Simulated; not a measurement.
Sb₂O₃: XPS core lines

Cell: a structure deposited in the COD, ions relaxed with PBE at fixed cell; a hole's nearest image is 7.9 Å away.

```cif
data_Sb2O3
_symmetry_space_group_name_H-M 'Fd-3m:1'
_symmetry_Int_Tables_number 227
_cell_length_a 11.1400
_cell_length_b 11.1400
_cell_length_c 11.1400
_cell_angle_alpha 90.000
_cell_angle_beta 90.000
_cell_angle_gamma 90.000
loop_
_atom_site_label
_atom_site_type_symbol
_atom_site_symmetry_multiplicity
_atom_site_Wyckoff_symbol
_atom_site_fract_x
_atom_site_fract_y
_atom_site_fract_z
Sb1 Sb 32 e 0.8834 0.8834 0.3834
O9 O 48 f 0.1905 0.5000 0.0000
```

One atom of each set is listed; the run and its k-mesh use a cell of 20 atoms with edges of 7.88, 7.88, 7.88 Å.

All values are calculated (DFT, PBE, plane waves and PAW, scalar-relativistic, 420 eV cutoff, Γ-centred 3×3×3 k-points, fixed occupations), not measured.

Each value is a total-energy difference between the cell with one core hole and the ground state (ΔSCF), counted from the top of the valence band. The cell with the hole is spin-polarised, as the shell with the hole is left with one unpaired spin. The periodic images are corrected with the calculated ε∞ = 4.81.

(1) What binding energies does the calculation give for Sb 3d, O 1s?

The program doubts some values: the cell is too small to check the potential alignment. Absolute PBE values can be off by an eV or more, and the 3d and 4f lines of heavy atoms by several eV. Multiplets, satellites and widths aren't calculated.

## Answers

(1) 

```json
{"line": "Sb 3d", "atom": "1", "first shell": "3 O at 2.01 Å", "E_B (eV)": "527.8", "j = l + ½ / j = l − ½ (eV)": "524.1 / 533.5"}
{"line": "O 1s", "atom": "9", "first shell": "2 Sb at 2.01 Å, angle 132°", "E_B (eV)": "527.6", "j = l + ½ / j = l − ½ (eV)": "–"}
```

For p, d and f shells E_B is the weighted mean of the two lines, whose splitting comes from the free atom's Dirac orbitals.

Timing: the run behind this (20 atoms in its input) took 4.3 min (wall time) on one thread of Arm Neoverse V1. Command: `dft run input.yaml --threads 1 --pin off --max-ram 3072MiB --backend cpu --events-out ev --progress --plain --runs-dir out`. The host was shared, so the time is rough. The program was a development build.
